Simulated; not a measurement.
Tubes are rolled from the relaxed CdTe monolayer (P3m1, bond 2.72 Å, gap on the mesh 1.28 eV), with Cd inside where it is buckled; atoms and period are relaxed, and energies count from the flat sheet.

The calculation used an electronic-structure code, DFT PBEsol, scalar-relativistic, plane waves, PAW.

Cutoff 420 eV, Gaussian smearing of 0.05 eV, energies at zero smearing, symmetry of each start kept, no spin polarisation.

```json
{"start": "(5,5)", "atoms": "20", "k mesh": "1×1×10", "excess energy (meV/atom)": "-66.9", "period (Å)": "4.527", "mean diameter (Å)": "12.90", "gap on the mesh (eV)": "1.60", "highest filled level or Fermi level under vacuum (eV)": "5.41"}
{"start": "(3,3)", "atoms": "12", "k mesh": "1×1×10", "excess energy (meV/atom)": "-93.2", "period (Å)": "4.477", "mean diameter (Å)": "7.81", "gap on the mesh (eV)": "1.76", "highest filled level or Fermi level under vacuum (eV)": "5.22"}
```

Spin-orbit coupling is left out, which matters for the bands of heavy elements.

Cost: 2 runs of about 63 core-minutes in all, on Arm Neoverse N1 (shared hosts).